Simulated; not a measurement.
**ZrP, relaxed from a PbO-type start to space group Pm-3m (read at 0.02 Å)**

Method: PBE with spin–orbit coupling; two-component spinors; PAW, 420 eV, Γ-centred 8×8×10 mesh, 0.05 eV Gaussian smearing. The datasets are the program's generated set soft_2.

```cif
data_structure
_symmetry_space_group_name_H-M 'P 1'
_symmetry_Int_Tables_number 1
_cell_length_a 4.6099
_cell_length_b 4.6099
_cell_length_c 3.2573
_cell_angle_alpha 90.000
_cell_angle_beta 90.000
_cell_angle_gamma 90.000
_cell_volume 69.22
loop_
_atom_site_label
_atom_site_type_symbol
_atom_site_fract_x
_atom_site_fract_y
_atom_site_fract_z
_atom_site_occupancy
Zr1 Zr 0.50000 0.00000 0.50000 1
Zr2 Zr 0.00000 0.50000 0.50000 1
P1 P 0.00000 0.00000 0.00000 1
P2 P 0.50000 0.50000 0.00000 1
```

The start was a prototype's sites filled with these elements. The Crystallography Open Database lists the compound in space group Fm-3m (rock salt), so this is a trial structure.

The pressure at this geometry is 0.0 GPa.

Q: Which orbitals carry the states at the Fermi level, and how many states are there?

A: Within 0.1 eV of it: Zr 4d 75 %, P 3p 22 % (shares among the projected shells; no valence p shell of Zr is among them). The density of states at the Fermi level is about 4.3 states/eV per cell, averaged over 0.3 eV.

Density of states (tetrahedra, averaged over 0.3 eV; states/eV per cell of 4 atoms; energy in eV from the Fermi level):

```json
{"E (eV)": "-6.40", "DOS": "0.00"}
{"E (eV)": "-6.10", "DOS": "0.08"}
{"E (eV)": "-5.80", "DOS": "0.38"}
{"E (eV)": "-5.50", "DOS": "0.62"}
{"E (eV)": "-5.20", "DOS": "0.95"}
{"E (eV)": "-4.90", "DOS": "1.92"}
{"E (eV)": "-4.60", "DOS": "3.43"}
{"E (eV)": "-4.30", "DOS": "3.92"}
{"E (eV)": "-4.00", "DOS": "2.58"}
{"E (eV)": "-3.70", "DOS": "2.20"}
{"E (eV)": "-3.40", "DOS": "2.22"}
{"E (eV)": "-3.10", "DOS": "2.27"}
{"E (eV)": "-2.80", "DOS": "2.05"}
{"E (eV)": "-2.50", "DOS": "1.46"}
{"E (eV)": "-2.20", "DOS": "2.00"}
{"E (eV)": "-1.90", "DOS": "1.94"}
{"E (eV)": "-1.60", "DOS": "1.60"}
{"E (eV)": "-1.30", "DOS": "1.95"}
{"E (eV)": "-1.00", "DOS": "4.26"}
{"E (eV)": "-0.70", "DOS": "3.75"}
{"E (eV)": "-0.40", "DOS": "2.81"}
{"E (eV)": "-0.10", "DOS": "4.69"}
{"E (eV)": "0.20", "DOS": "2.88"}
{"E (eV)": "0.50", "DOS": "1.45"}
{"E (eV)": "0.80", "DOS": "0.91"}
{"E (eV)": "1.10", "DOS": "0.96"}
```

A formal count (Zr⁴⁺, P³⁻) leaves 1 electron a formula unit beyond the anions' closed shells. It goes into the bands above the anion p states, which fits the metal found.

Wall-clock times with 4 atoms in the input: PBE single point, 24 s; PBE single point with spin-orbit coupling, 36 s. They ran on 2 threads of Arm Neoverse V2. Launch command: `dft run input.yaml --threads 2 --pin off --max-ram 2662MiB --backend cpu --events-out ev --progress --plain --runs-dir out`. This isn't a like-for-like benchmark. The hosts were shared with other jobs. The program was a development build.
